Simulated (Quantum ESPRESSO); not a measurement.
Write the native input for Quantum ESPRESSO 7.5 that does the following.

* Task: single point
* Functional: PBE
* Potentials or basis: SSSP 1.3 efficiency PBE
* Cutoff: 748 eV
* Density cutoff: 5987 eV
* k mesh: 7 × 4 × 4
* Occupations: fermi-dirac, width 0.05 eV
* Spin: no spin polarisation
* Mixing beta: 0.5
* Most SCF iterations: 120
* SCF threshold: 1.2e-09 Ry

Crystal: Na3TlTe2.

```
CELL_PARAMETERS angstrom
4.09920 0.00000 0.00000
0.00000 4.28929 4.62034
0.00000 -4.28929 4.62034
ATOMIC_POSITIONS crystal
Na 0.50000 0.19389 0.19389
Na 0.00000 0.30218 0.69233
Na 0.00000 0.69233 0.30218
Tl 0.50000 0.80726 0.80726
Te 0.00000 0.01639 0.01639
Te 0.50000 0.48796 0.48796
```

The cell was built by a generator and needn't be a form met in nature.

The input as run:

pw.in

```
&CONTROL
  calculation = 'scf'
  prefix = 'pwscf'
  outdir = './tmp'
  pseudo_dir = './pseudo'
  tprnfor = .true.
  tstress = .true.
  disk_io = 'nowf'
/
&SYSTEM
  ibrav = 0
  nat = 6
  ntyp = 3
  ecutwfc = 55
  ecutrho = 440
  nbnd = 36
  occupations = 'smearing'
  smearing = 'fd'
  degauss = 0.00367493
/
&ELECTRONS
  conv_thr = 1.2d-09
  electron_maxstep = 120
  mixing_beta = 0.5
/
ATOMIC_SPECIES
Na    22.9898 na_pbe_v1.5.uspp.F.UPF
Tl   204.3800 Tl_pbe_v1.2.uspp.F.UPF
Te   127.6000 Te_pbe_v1.uspp.F.UPF
CELL_PARAMETERS angstrom
   4.0991968000    0.0000000000    0.0000000000
   0.0000000000    4.2892853900    4.6203436600
   0.0000000000   -4.2892853900    4.6203436600
ATOMIC_POSITIONS crystal
Na     0.5000000000    0.1938879900    0.1938879900
Na     0.0000000000    0.3021770100    0.6923279800
Na     0.0000000000    0.6923279800    0.3021770100
Tl     0.5000000000    0.8072559800    0.8072559800
Te     0.0000000000    0.0163930000    0.0163930000
Te     0.5000000000    0.4879590000    0.4879590000
K_POINTS automatic
7 4 4 0 0 0
```

Potentials or basis: SSSP 1.3 efficiency PBE.

The run is started by

```bash
$ OMP_NUM_THREADS=1 pw.x -in pw.in > pw.out
```

Results of the run:

```json
{
 "Pressure": "17.6 GPa",
 "Largest force": "1.148 eV/Å",
 "Band gap on the k mesh": "none (metal or under the smearing width)"
}
```

Caveat: so large a pressure means that the cell lies far from this level's equilibrium, or that cutoff or potentials fall short; forces of over 1 eV/Å show positions far from the minimum, so gaps and moduli don't describe the material at rest.

Run time: 2.3 min on 1 thread of AMD EPYC 7R43 64-Core Processor (Zen 3) (shared host), peak memory 0.72 GiB.
